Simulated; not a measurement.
Input

```yaml
crystal:
  lattice:
    - [0.0, 2.7341638524, 2.7341638524]
    - [2.7341638524, 0.0, 2.7341638524]
    - [2.7341638524, 2.7341638524, 0.0]
  atoms:
    - { symbol: V, position: [0.125, 0.125, 0.125], spin: 1.453 }
    - { symbol: V, position: [0.875, 0.875, 0.875], spin: 1.453 }
hamiltonian:
  xc: pbe
  pseudopotentials:
    kind: paw
    paw:
      V: "pseudopotentials/V.paw"
basis:
  ecutwfc: 420
  fft_grid_basis: typed
kpoints:
  mp_grid: { grid: [16, 16, 16], shift: [0, 0, 0] }
magnetization:
  spin_polarized: true
scf:
  occupations: { method: fermi_dirac, width: 0.05 }
output:
  stress: true
```

and its output:

```
Engine: dft, x86_64-unknown-linux-gnu
Pseudopotentials: kind: paw
Pseudopotential: V, paw, valence charge 13, recommended cutoff 420 eV (normal) 
Functional definition: PBE
  parameter kappa = 0.804
  parameter beta = 0.06672455060314922
  exchange = pbe_x(kappa = kappa, mu = beta*pi^2/3)
  correlation = pbe_c(beta = beta)
Crystal: 2 atoms, lattice volume = 40.879 Å³
Basis set: ecut = 420 eV, 821 PW (Γ)
Bands: 19, of which v1, the nominal top of the filled ones, is band 13 counted from 1 (12 counted from 0)
Symmetry: 48 space group operations
Space group: Fd-3m (ITA 227), of the structure as read, at distance tolerance 3.4e-5 Å
Magnetic group: BNS 227.128 (UNI 1630), of the structure as read, at distance tolerance 3.4e-5 Å
k-points: 145 of 4096
Non-local potential: V, projectors of the file, l = 0: 3, l = 1: 2, l = 2: 3, l = 3: 1
PAW form: soft (Blöchl's): semilocal exchange-correlation on the pseudo side does not see the compensation charge
PAW one-centre angular grid: V, 590 points (default); XC on 64 Gauss nodes
Initial density: superposition of atomic densities (chi_scale 0.1, normalization cell)
Starting moments: Σ|m| = 2.906 μB on 2 of 2 sites
Initial wavefunctions: pseudopotential atomic-orbital guess
Functional: x = pbe(κ = 0.804, μ = 0.2195149727645171), c = pbe(β = 0.06672455060314922)
iter 1 solved again at ethr=5.12e-4 eV; its pass at ethr=3.10e-3 eV (dr2=1.33e-1 eV) is discarded
SCF iter   1: F=—  HF=-5818.398633 eV  |F-HF|=—  |Δ(HF+E_count)|=         —  Δρ=2.52e-2 (↑2.52e-2 ↓1.17e-2)  dr2=1.35e-1  dr2_m=1.02e-1  M=3.307 μB ∫|m|=3.310 μB  β_m=0.30  ethr=5.12e-4  ⟨swp⟩=1.0  Hψ=28811  notcnv=0
Mixer restart at iter 1: flushing history
spin=Collinear: Kerker preconditioning applied to the charge; magnetization (m = ρ↑ − ρ↓) channel mixes plain (no charge-response kernel on spin).
SCF iter   2: F=—  HF=-5819.118274 eV  |F-HF|=—  |Δ(HF+E_count)|=   7.20e-1  Δρ=2.06e-2 (↑2.06e-2 ↓8.74e-3)  dr2=1.22e-1  dr2_m=6.71e-2  M=3.414 μB ∫|m|=3.417 μB  β_m=0.65  ethr=5.12e-4  ⟨swp⟩=2.2  Hψ=7204  notcnv=0  defer=1
SCF iter   3: F=—  HF=-5820.144181 eV  |F-HF|=—  |Δ(HF+E_count)|=    1.03e0  Δρ=9.51e-3 (↑9.51e-3 ↓4.36e-3)  dr2=7.61e-2  dr2_m=1.07e-2  M=3.607 μB ∫|m|=3.610 μB  β_m=0.82  ethr=4.69e-4  ⟨swp⟩=2.1  Hψ=8694  notcnv=0
SCF iter   4: F=—  HF=-5820.232359 eV  |F-HF|=—  |Δ(HF+E_count)|=   8.82e-2  Δρ=3.11e-3 (↑3.11e-3 ↓2.04e-3)  dr2=6.90e-3  dr2_m=1.77e-3  M=3.749 μB ∫|m|=3.752 μB  β_m=0.87  ethr=2.93e-4  ⟨swp⟩=2.0  Hψ=9082  notcnv=0  defer=3
SCF iter   5: F=—  HF=-5820.230504 eV  |F-HF|=—  |Δ(HF+E_count)|=   1.85e-3  Δρ=1.09e-3 (↑7.89e-4 ↓1.09e-3)  dr2=1.03e-3  dr2_m=2.20e-5  M=3.785 μB ∫|m|=3.789 μB  β_m=0.93  ethr=2.65e-5  ⟨swp⟩=2.0  Hψ=9036  notcnv=0  defer=3
SCF iter   6: F=—  HF=-5820.231317 eV  |F-HF|=—  |Δ(HF+E_count)|=   8.13e-4  Δρ=1.62e-4 (↑1.54e-4 ↓1.62e-4)  dr2=3.63e-5  dr2_m=8.83e-7  M=3.786 μB ∫|m|=3.789 μB  β_m=0.97  ethr=3.95e-6  ⟨swp⟩=2.8  Hψ=9269  notcnv=0  defer=19
SCF iter   7: F=—  HF=-5820.231328 eV  |F-HF|=—  |Δ(HF+E_count)|=   1.09e-5  Δρ=5.68e-5 (↑4.68e-5 ↓5.68e-5)  dr2=6.30e-6  dr2_m=6.13e-8  M=3.784 μB ∫|m|=3.788 μB  β_m=0.98  ethr=1.39e-7  ⟨swp⟩=2.0  Hψ=6868  notcnv=0  defer=12
SCF iter   8: F=—  HF=-5820.231330 eV  |F-HF|=—  |Δ(HF+E_count)|=   1.43e-6  Δρ=1.66e-5 (↑1.66e-5 ↓1.55e-5)  dr2=1.08e-7  dr2_m=6.79e-8  M=3.784 μB ∫|m|=3.787 μB  β_m=0.99  ethr=2.42e-8  ⟨swp⟩=2.0  Hψ=6896  notcnv=0  defer=19
SCF iter   9: F=—  HF=-5820.231330 eV  |F-HF|=—  |Δ(HF+E_count)|=   1.90e-7  Δρ=8.41e-6 (↑8.41e-6 ↓3.12e-6)  dr2=2.04e-8  dr2_m=8.28e-9  M=3.784 μB ∫|m|=3.787 μB  β_m=1.00  ethr=4.14e-10  ⟨swp⟩=2.2  Hψ=7008  notcnv=0  defer=19
SCF iter  10: F=-5820.231330 eV  HF=-5820.231330 eV  |F-HF|=6.82e-11  |Δ(HF+E_count)|=   5.50e-9  Δρ=7.47e-7 (↑7.47e-7 ↓4.46e-7)  dr2=8.23e-11  dr2_m=1.12e-10  M=3.784 μB ∫|m|=3.787 μB  ethr=7.86e-11  ⟨swp⟩=1.3  Hψ=16017  notcnv=0
SCF 1 converged in 10 iterations: F = -5820.231330 eV  dr2 = 8.23e-11
SCF converged after 10 iterations
Magnetization: 3.7836 μB (14.8918 up, 11.1082 down)
Absolute magnetization: 3.7872 μB (∫|ρ↑−ρ↓|, with the PAW one-centre terms)
Spin contamination: 0.0140 ħ² per cell (⟨S²⟩ above its minimum at these occupations)
Per-site moments (μB) at R_I (Å): [(1.4533017427719335, 0.9767403336436045), (1.4533017427719332, 0.9767403336436045)]
Free energy (F): -5820.231330 eV
Harris-Foulkes:  -5820.231330 eV  (|F-HF|=6.82e-11)
Internal energy: -5820.207919 eV  (E = F + TS)
E sigma→0 (E₀):  -5820.219624 eV
Entropy (-TS):   -0.023411 eV (-11.706 meV/atom)
Fermi energy:    9.902302 eV
--- Per-component energies (eV) ---
  E_band       = -462.464485
  E_kinetic    = 669.776136
  E_local      = -2726.785010  (includes V_loc(G=0)·N_el)
  E_nonlocal   = -80.190533
  E_hartree    = 1202.443391
  E_xc         = -256.455112
  E_vxc        = -324.781730  (∫ρ·V_xc dr)
  E_paw        = -2231.739952  (= ΣΔE_a)
  E_vpaw       = -405.371193  (= ΣTr[D̂ρ^β])
  E_aug_tail   = 0.000546  (compensation charges beyond the density's cutoff)
  E_ewald      = -2397.257385
  E_smearing   = -0.023411  (= −TS)
  E_closure    = -0.000000  (closes the sum)
  Σ components = -5820.231330   (vs F -5820.231330, Δ=0.00e0)
--- Stress (GPa, compression-positive) ---
       -0.031533      -0.000000      -0.000000
       -0.000000      -0.031533       0.000000
        0.000000      -0.000000      -0.031533
  P = ⅓ Tr σ = -0.0315 GPa (-0.315 kbar)
```

A run of the PBE equation of state behind this (2 atoms in its input) needed 2.3 s of wall time on 2 threads of Intel Xeon Platinum 8488C (Sapphire Rapids), with a peak memory of 0.38 GiB. Launch command: `dft run input.yaml --threads 2 --pin off --max-ram 6144MiB --backend cpu --events-out ev --progress --plain --runs-dir out`. The host was shared with other jobs. The program was a development build.
